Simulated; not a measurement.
Computed with DFT PBE, scalar-relativistic, plane waves, PAW. All cells share a 420 eV cutoff and Γ-centred k meshes spaced at most about 0.3 Å⁻¹ (about 0.25 or finer for metals, 2π included). No spin polarisation.

These are static total energies at zero pressure.

Two relaxed structures of Lu3NbF:

1.

Space group Pm-3m (No. 221). a = 5.379 Å, b = 5.379 Å, c = 5.379 Å, α = 90.00°, β = 90.00°, γ = 90.00°
| atom | site | symmetry | x | y | z |
| --- | --- | --- | --- | --- | --- |
| Lu | 3d | 4/mm.m | 0.0000 | 0.0000 | 0.5000 |
| Nb | 1a | m-3m | 0.0000 | 0.0000 | 0.0000 |
| F | 1b | m-3m | 0.5000 | 0.5000 | 0.5000 |

2.

Space group Pm-3m (No. 221). a = 4.741 Å, b = 4.741 Å, c = 4.741 Å, α = 90.00°, β = 90.00°, γ = 90.00°
| atom | site | symmetry | x | y | z |
| --- | --- | --- | --- | --- | --- |
| Lu | 3c | 4/mm.m | 0.5000 | 0.5000 | 0.0000 |
| Nb | 1a | m-3m | 0.0000 | 0.0000 | 0.0000 |
| F | 1b | m-3m | 0.5000 | 0.5000 | 0.5000 |

**Question.** Which placement of the atoms is lower in energy, and by how much?

**Answer.** Cell 2 is lower, by 0.99 eV/atom. The two share one framework of sites and differ in which element sits where. Cell 1 has space group Pm-3m (No. 221), 31.1 Å³/atom and no gap on its mesh; cell 2 has the antiperovskite type, space group Pm-3m (No. 221), 21.3 Å³/atom and no gap. Counting Lu or Nb atoms around F (for each partner element, those within 1.25 times its shortest distance or 1.15 times the sum of covalent radii, where it is the nearest in units of that sum or under 1.3; the shortest distance is added where it exceeds 1.18 times the sum of covalent radii), cell 1 has F 12 from 3.8 Å and cell 2 has F 6. The denser one is the lower, and pressure would at first widen the difference. In cell 1, Lu has 2 Nb at 2.69 Å, 4 F at 3.80 Å and 8 Lu at 3.80 Å; Nb is surrounded by 6 Lu at 2.69 Å; around F lie 12 Lu at 3.80 Å (long against the sum of covalent radii). In cell 2, around Lu lie 2 F at 2.37 Å, 4 Nb at 3.35 Å and 8 Lu at 3.35 Å; Nb has 12 Lu at 3.35 Å; F has 6 Lu at 2.37 Å. Both come from invented guesses.

A magnetic state wasn't ruled out in cells without spin, among them Pm-3m at 31.1 Å³/atom, Pm-3m at 21.3 Å³/atom.
